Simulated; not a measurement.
Here is an unrelaxed guess for Be5ZnTe6.

```
Be Zn Te
1.0
     3.93388    0.00000    0.00000
     0.00000    3.93388    0.00000
     0.00000    0.00000   16.69003
Be Zn Te
5 1 6
Direct
  0.00000 0.00000 0.83333
  0.00000 0.00000 0.16667
  0.50000 0.50000 0.33333
  0.00000 0.00000 0.50000
  0.50000 0.50000 0.66667
  0.50000 0.50000 0.00000
  0.50000 0.00000 0.08333
  0.00000 0.50000 0.25000
  0.50000 0.00000 0.41667
  0.00000 0.50000 0.58333
  0.50000 0.00000 0.75000
  0.00000 0.50000 0.91667
```

Theory: DFT PBE, scalar-relativistic, plane waves, PAW. Settings: cutoff 420 eV, Γ-centred mesh 4×4×1 on the computed 12-atom cell, Gaussian smearing of 0.10 eV; no spin polarisation.

Formation energies are uncorrected and refer to the elements' standard structures at the same level.

Task: How far from equilibrium is it?

Result: The pressure is 7.7 GPa (the mean over three directions, positive in compression), the largest force is 2.28 eV/Å, and the energy is −0.27 eV/atom against the elements. The shortest distance is 2.41 Å.

Task: Is it a good guess?

Result: A fair one: relaxing gains about 0.10 eV/atom in 9 ionic steps and ends at −0.366 eV/atom on the finer mesh. The symmetry stays P-4m2 (No. 115). The volume per atom grows by 10.4 %, from 21.5 to 23.8 Å³. The shortest distance goes from 2.41 Å (Be–Te and Zn–Te) to 2.46 Å (Be–Te). Conventional cell: a = 4.057 Å, c = 17.324 Å. Be on a site of symmetry 2mm is surrounded by 4 Te at 2.46–2.47 Å; around Zn lie 4 Te at 2.63 Å; around Te on its first site lie 2 Be at 2.46 Å and 2 Zn at 2.63 Å; 4 more sites not described.

The last run used an 8×8×2 mesh (in the run's order of axes) for its 12-atom cell and Gaussian smearing of 0.02 eV. These runs have no spin–orbit coupling, which can matter for Te. The reference form of Te is held partly by dispersion forces, which this level lacks. The relaxation can't lower the symmetry of the start, and the grade says only how near the guess is to its own end. A structure relaxed within its symmetry needn't be a true minimum.

Wall time of the runs with 12 atoms in the input, where recorded: PBE single point, 13 s; PBE cell relaxation (2 runs), 88 s to 6.6 min each. They ran on one thread of Intel Xeon at 2.5 GHz (Skylake/Cascade Lake). Launch command: `dft run input.yaml --threads 1 --pin off --max-ram 2560MiB --backend cpu --events-out ev --progress --plain --runs-dir out`. This isn't a like-for-like benchmark. The hosts were shared, and the program was a development build.
